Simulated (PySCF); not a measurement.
Runs of PySCF 2.14.0 on BH3. The cell holds a molecule in a box, 4 atoms: a = 11.000 Å, b = 11.000 Å, c = 11.000 Å, α = 90.00°, β = 90.00°, γ = 90.00°. 

| task | level | conv_tol | grid for exchange and correlation | three-centre integrals | frozen core bands | exxdiv | gap on the mesh (eV) |
| --- | --- | --- | --- | --- | --- | --- | --- |
| atomic charges | LDA | 1e-07 Ha | Becke, atom-centred | read from an earlier run's file | - | - | (a) |
| atomic charges | N12 | 1e-07 Ha | Becke, atom-centred | read from an earlier run's file | - | - | 5.93 |
| atomic charges | PBE | 1e-07 Ha | Becke, atom-centred | - | - | - | (b) |
| excitation energies (Tamm-Dancoff) | PBE0 | 1e-08 Ha | Becke, atom-centred | read from an earlier run's file | 1 | ewald | 8.26 |
| MP2 correlation energy | HF | 1e-08 Ha | - | read from an earlier run's file | 1 | ewald | 15.97 |
| atomic charges | B3PW91+D3 | 1e-07 Ha | Becke, atom-centred | read from an earlier run's file | - | ewald | 7.83 |
| atomic charges | SOGGA11 | 1e-07 Ha | Becke, atom-centred | read from an earlier run's file | - | - | 5.74 |
| CCSD(T) correlation energy | HF | 1e-08 Ha | - | read from an earlier run's file | 1 | ewald | 15.97 |

Alike in all rows: potentials or basis 6-31g* (all-electron); no spin polarisation; cell as given; k mesh 1 × 1 × 1; smearing fixed.

Task: Estimate the missing entries.

Result: (a) 5.26; (b) 5.61.

Caveats: this is a molecule in a periodic box at the Γ point, so its band gap is the HOMO-LUMO gap; the basis of atomic orbitals isn't converged, which shifts pressures, moduli and gaps; the basis is small and the box finite, so much correlation energy is missing and levels can be off by tenths of an eV (some runs); the iterative solver can pass over a root and still report convergence (some runs).

Time and hardware: 8 timed runs behind this (inputs of 4 atoms) took 1.6 to 5.3 s of wall time each (median 2.3 s), on 2 threads of Intel Xeon at 2.7 GHz. The hosts were shared, so the times are rough.
